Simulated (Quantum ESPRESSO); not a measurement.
Set up this calculation in Quantum ESPRESSO 7.5, as the native input.

- Task: single point
- Functional: PBE
- Potentials or basis: SSSP 1.3 efficiency PBE
- Cutoff: 816 eV
- Density cutoff: 5987 eV
- k mesh: 3 × 3 × 6
- Occupations: fermi-dirac, width 0.05 eV
- Spin: no spin polarisation
- Mixing beta: 0.5
- Most SCF iterations: 120
- SCF threshold: 1.8e-09 Ry

Crystal: Cs6RuSe2.

```
CELL_PARAMETERS angstrom
9.71059 0.00000 0.00000
-4.85529 8.40962 0.00000
0.00000 0.00000 4.58239
ATOMIC_POSITIONS crystal
Cs 0.76074 0.00000 0.50000
Cs 0.23926 0.23926 0.50000
Cs 0.00000 0.76074 0.50000
Cs 0.00000 0.39826 0.00000
Cs 0.60174 0.60174 0.00000
Cs 0.39826 0.00000 0.00000
Ru 0.00000 0.00000 0.00000
Se 0.33333 0.66667 0.50000
Se 0.66667 0.33333 0.50000
```

The cell was built by a generator and needn't be a form met in nature.

These files were run (other wordings do the same):

pw.in

```
&CONTROL
  calculation = 'scf'
  prefix = 'pwscf'
  outdir = './tmp'
  pseudo_dir = './pseudo'
  tprnfor = .true.
  tstress = .true.
  disk_io = 'nowf'
/
&SYSTEM
  ibrav = 0
  nat = 9
  ntyp = 3
  ecutwfc = 60
  ecutrho = 440
  nbnd = 54
  occupations = 'smearing'
  smearing = 'fd'
  degauss = 0.00367493
/
&ELECTRONS
  conv_thr = 1.8d-09
  electron_maxstep = 120
  mixing_beta = 0.5
/
ATOMIC_SPECIES
Cs   132.9055 Cs_pbe_v1.uspp.F.UPF
Ru   101.0700 Ru_ONCV_PBE-1.0.oncvpsp.upf
Se    78.9710 Se_pbe_v1.uspp.F.UPF
CELL_PARAMETERS angstrom
   9.7105899000    0.0000000000    0.0000000000
  -4.8552949500    8.4096175400    0.0000000000
   0.0000000000    0.0000000000    4.5823923200
ATOMIC_POSITIONS crystal
Cs     0.7607402200    0.0000000000    0.5000000000
Cs     0.2392597800    0.2392597800    0.5000000000
Cs     0.0000000000    0.7607402200    0.5000000000
Cs     0.0000000000    0.3982554400    0.0000000000
Cs     0.6017445600    0.6017445600    0.0000000000
Cs     0.3982554400    0.0000000000    0.0000000000
Ru     0.0000000000    0.0000000000    0.0000000000
Se     0.3333333300    0.6666666700    0.5000000000
Se     0.6666666700    0.3333333300    0.5000000000
K_POINTS automatic
3 3 6 0 0 0
```

Potentials or basis: SSSP 1.3 efficiency PBE.

Run with:

```console
$ OMP_NUM_THREADS=1 pw.x -in pw.in > pw.out
```

Results of the run:

```
Pressure               : 0.7 GPa
Largest force          : 0.449 eV/Å
Band gap on the k mesh : none (metal or under the smearing width)
```

It took 6.6 min on 1 thread of AMD EPYC 9R14 (Zen 4), on a shared host, peak memory 1.6 GiB.
